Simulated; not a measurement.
**Relaxing thallium (A15)**

Computed with DFT, PBEsol, plane waves (420 eV) with PAW, scalar-relativistic. (PAW data from PBE, frozen cores regenerated.)

k-point mesh 4×4×4, Fermi-Dirac smearing 0.1 eV, no spin polarisation. Cell and atoms relax.

Starting structure:

```yaml
crystal:
  lattice:
    - [6.0758676049, 0.0, 0.0]
    - [0.0, 6.0758676049, 0.0]
    - [0.0, 0.0, 6.0758676049]
  atoms:
    - { symbol: Tl, position: [0.0, 0.0, 0.0] }
    - { symbol: Tl, position: [0.5, 0.5, 0.5] }
    - { symbol: Tl, position: [0.25, 0.0, 0.5] }
    - { symbol: Tl, position: [0.75, 0.0, 0.5] }
    - { symbol: Tl, position: [0.5, 0.25, 0.0] }
    - { symbol: Tl, position: [0.5, 0.75, 0.0] }
    - { symbol: Tl, position: [0.0, 0.5, 0.25] }
    - { symbol: Tl, position: [0.0, 0.5, 0.75] }
hamiltonian:
  xc: pbesol
  pseudopotentials:
    kind: paw
    paw:
      Tl: "pseudopotentials/Tl.paw"
basis:
  ecutwfc: 420
  fft_grid_basis: typed
kpoints:
  mp_grid: { grid: [4, 4, 4], shift: [0, 0, 0] }
magnetization:
  spin_polarized: false
scf:
  occupations: { method: fermi_dirac, width: 0.1 }
relax:
  max_steps: 60
  f_tol: 0.01
  cell: {}
output:
  write_density: true
  write_potential: true
  elf: true
  volumetric_format: npy
```

Task: What cell does the relaxation end in?

Result: Pm-3n with a = 6.140 Å; 28.93 Å³ per atom against 28.04 at the start (3.2 %).

Task: How much energy does the relaxation gain?

Result: 3.3 meV per atom.

Path of the relaxation (the plane waves are chosen anew near the end, which can shift the energy a little):

| step | E − E(final) (meV/atom) | V (Å³/atom) | P (GPa) | max force (eV/Å) |
| --- | --- | --- | --- | --- |
| 0 | 3.29 | 28.037 | 1.23 | 0.000 |
| 1 | 0.26 | 29.008 | -0.10 | 0.000 |
| 2 | 0.22 | 28.932 | -0.01 | 0.000 |
| 3 | 0.00 | 28.932 | -0.01 | 0.000 |

Time and hardware: the PBEsol relaxation behind this (8 atoms in its input) took 15 s of wall time on 4 threads of AMD EPYC 7R43 (Zen 3), with a peak memory of 0.74 GiB. Command: `dft run input.yaml --threads 4 --pin off --max-ram 8192MiB --backend cpu --events-out ev --progress --plain --runs-dir out`. The host was shared, so the time is rough. The program was a development build.
